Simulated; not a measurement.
Here is an unrelaxed guess for CdO.

```
CELL_PARAMETERS angstrom
2.69222 -1.96739 0.00000
2.69222 1.96739 0.00000
-0.98812 0.00000 5.80945
ATOMIC_POSITIONS crystal
Cd 0.00320 0.49680 0.00000
Cd 0.49680 0.00320 0.50000
O 0.57140 0.40560 0.25370
O 0.40560 0.57140 0.75370
```

Level of theory: DFT PBE, scalar-relativistic, plane waves, PAW. Cutoff 420 eV; k points 6×6×4 on the computed 4-atom cell (Γ-centred); Gaussian smearing, width 0.10 eV; no spin polarisation.

The zero of energy is the elements' standard structures at the same level (O₂ as a molecule); no fitted shifts are applied.

Task: How far from equilibrium is it?

Result: The pressure is 0.4 GPa (the mean over three directions, positive in compression), the largest force is 0.52 eV/Å, and the energy is −0.87 eV/atom against the elements. The shortest distance is 2.19 Å.

Task: Is it a good guess?

Result: A fair one: relaxing gains about 0.14 eV/atom (the start's value is from the coarse mesh, so the gain is rough) in 13 ionic steps and ends at −1.01 eV/atom on the finer mesh. The symmetry goes from Cc (No. 9) to Fm-3m (No. 225), and the primitive cell from 4 to 2 atoms. The end has the rock salt type. The volume per atom shrinks by 11.9 %, from 15.4 to 13.6 Å³. The shortest distance goes from 2.19 Å (Cd–O) to 2.38 Å (Cd–O). Conventional cell: a = 4.768 Å. Around Cd lie 6 O at 2.38 Å; around O lie 6 Cd at 2.38 Å.

The last run used a 20×20×20 mesh for its 2-atom cell and Gaussian smearing of 0.10 eV. The relaxation can't lower the symmetry of the start, and the grade says only how near the guess is to its own end. Symmetry constrained the relaxation, so the result can be a saddle point.

Wall-clock times with 2 to 4 atoms in the input, where recorded: PBE single point (3 runs), 1.6 to 16 s each; PBE cell relaxation (2 runs), 9.6 to 51 s each. They ran on one thread of Intel Xeon Platinum 8488C (Sapphire Rapids). Launch command: `dft run input.yaml --threads 1 --pin off --max-ram 2560MiB --backend cpu --events-out ev --progress --plain --runs-dir out`. This isn't a like-for-like benchmark. The hosts were shared with other jobs. The program was a development build.
